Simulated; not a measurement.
A generator proposed this cell of Co₃W₂.

```cif
data_structure
_symmetry_space_group_name_H-M 'P 1'
_symmetry_Int_Tables_number 1
_cell_length_a 7.7378
_cell_length_b 7.7378
_cell_length_c 7.7378
_cell_angle_alpha 157.808
_cell_angle_beta 157.808
_cell_angle_gamma 31.586
_cell_volume 66.04
loop_
_atom_site_label
_atom_site_type_symbol
_atom_site_fract_x
_atom_site_fract_y
_atom_site_fract_z
_atom_site_occupancy
Co1 Co 0.50000 0.50000 0.00000 1
Co2 Co 0.70000 0.70000 0.00000 1
Co3 Co 0.30000 0.30000 0.00000 1
W1 W 0.90000 0.90000 0.00000 1
W2 W 0.10000 0.10000 0.00000 1
```

These are results of DFT PBE, scalar-relativistic, plane waves, PAW, not measurements. Plane waves to 420 eV, a k mesh through Γ of 8×8×8 on the computed 5-atom cell and Gaussian smearing (0.10 eV); collinear spin from starting moments 3.0 3.0 3.0 0.0 0.0 μB.

The zero of energy is the elements' standard structures at the same level; no fitted shifts are applied.

Problem. What does a single point on this coarse mesh give?

Solution. The pressure is -2.7 GPa (the mean over three directions, positive in compression), the largest force is 1.39 eV/Å, and the energy is +0.22 eV/atom against the elements. The shortest distance is 2.58 Å.

Problem. How much does it gain on relaxing, and where does it end?

Solution. Relaxing gains under 0.1 eV/atom (the start's value is from the coarse mesh, so the gain is rough) in 11 ionic steps and ends at +0.13 eV/atom on the finer mesh. The symmetry stays I4/mmm (No. 139). The volume per atom shrinks by 2.4 %, from 13.2 to 12.9 Å³. The shortest distance goes from 2.58 Å (Co–W and Co–Co) to 2.49 Å (Co–W). The ratio c/a of the conventional cell changes by a factor of 0.88. Conventional cell: a = 3.078 Å, c = 13.608 Å. Co on a site of symmetry 4/mmm is surrounded by 8 W at 2.65 Å, 2 Co at 2.72 Å and 4 Co at 3.08 Å; Co on a site of symmetry 4mm has 5 W at 2.49–2.58 Å, 5 Co at 2.57–2.72 Å and 4 Co at 3.08 Å; around W lie 9 Co at 2.49–2.65 Å and 5 W at 3.01–3.08 Å.

The last run used collinear spin, an 18×18×18 mesh for its 5-atom cell and Gaussian smearing of 0.10 eV. These runs have no spin–orbit coupling, which can matter for W. Another magnetic order may lie lower. The relaxation can't lower the symmetry of the start. A structure relaxed within its symmetry needn't be a true minimum.

Wall time of the runs with 5 atoms in the input, where recorded: PBE single point, 9.3 s; PBE cell relaxation (2 runs), 61 s to 3.8 min each. They ran on 4 threads of Arm Neoverse V2. Launch command: `dft run input.yaml --threads 4 --pin off --max-ram 8192MiB --backend cpu --events-out ev --progress --plain --runs-dir out`. This isn't a like-for-like benchmark. The hosts were shared, so the times are rough. The program was a development build.
